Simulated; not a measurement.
All numbers below come from DFT PBE, scalar-relativistic, plane waves, PAW, and for the lanthanide a 4f-in-core norm-conserving potential. Settings: cutoff 690 eV, Γ-centred meshes spaced at most about 0.3 Å⁻¹, and about 0.25 Å⁻¹ or finer for metals (2π included), Gaussian smearing. No spin polarisation in the final relaxations.

These are static total energies at zero pressure.

Compare these two cells of HoSi₂O, each relaxed at this level.

A.

```
Ho Si O
1.0
     4.31072    0.00000    0.00000
    -2.15536    3.73319    0.00000
     0.00000    0.00000    4.30698
Ho Si O
1 2 1
Direct
  0.00000 0.00000 0.00000
  0.33333 0.66667 0.50000
  0.66667 0.33333 0.50000
  0.00000 0.00000 0.50000
```

B.

```
Ho Si O
1.0
     2.04321   -6.46732    0.00000
     2.04321    6.46732    0.00000
     0.00000    0.00000    3.30620
Ho Si O
1 2 1
Direct
  0.50000 0.50000 0.00000
  0.70216 0.29784 0.50000
  0.29784 0.70216 0.50000
  0.00000 0.00000 0.00000
```

Question: Which form is favoured at zero pressure, and by what margin per atom?

Answer: A is lower, by 104 meV/atom. A has space group P6/mmm (No. 191), 17.3 Å³/atom and no gap on its mesh; B has space group Cmmm (No. 65), 21.8 Å³/atom and no gap. Counting Ho or Si atoms around O (for each partner element, those within 1.25 times its shortest distance or 1.15 times the sum of covalent radii, where it is the nearest in units of that sum or under 1.3), A and B both have O 2. A holds Si–Si nets (shortest 2.49 Å); B holds Si–Si chains (shortest 2.39 Å). The denser one is the lower, and pressure would at first widen the difference. Both come from invented guesses.

In P6/mmm, Cmmm an odd number of valence electrons (the lanthanide is held trivalent, its 4f shell in the core) allows no gap without spin; another valence of the lanthanide, a larger cell or a magnetic state could open one. A magnetic state wasn't ruled out in cells without spin, among them Cmmm. Cells relaxed within their symmetry can be saddle points.

The lanthanide is trivalent by construction, without f bands, f moments or other valences.

Cost: of two of the runs behind this (PBE cell relaxation; inputs of 4 atoms), the shorter took 65 s of wall time and the longer 6.1 min, on one thread of Arm Neoverse V2. Launch command: `dft run input.yaml --threads 1 --pin off --max-ram 2560MiB --backend cpu --events-out ev --progress --plain --runs-dir out`. The hosts were shared, so the times are rough. The program was a development build.
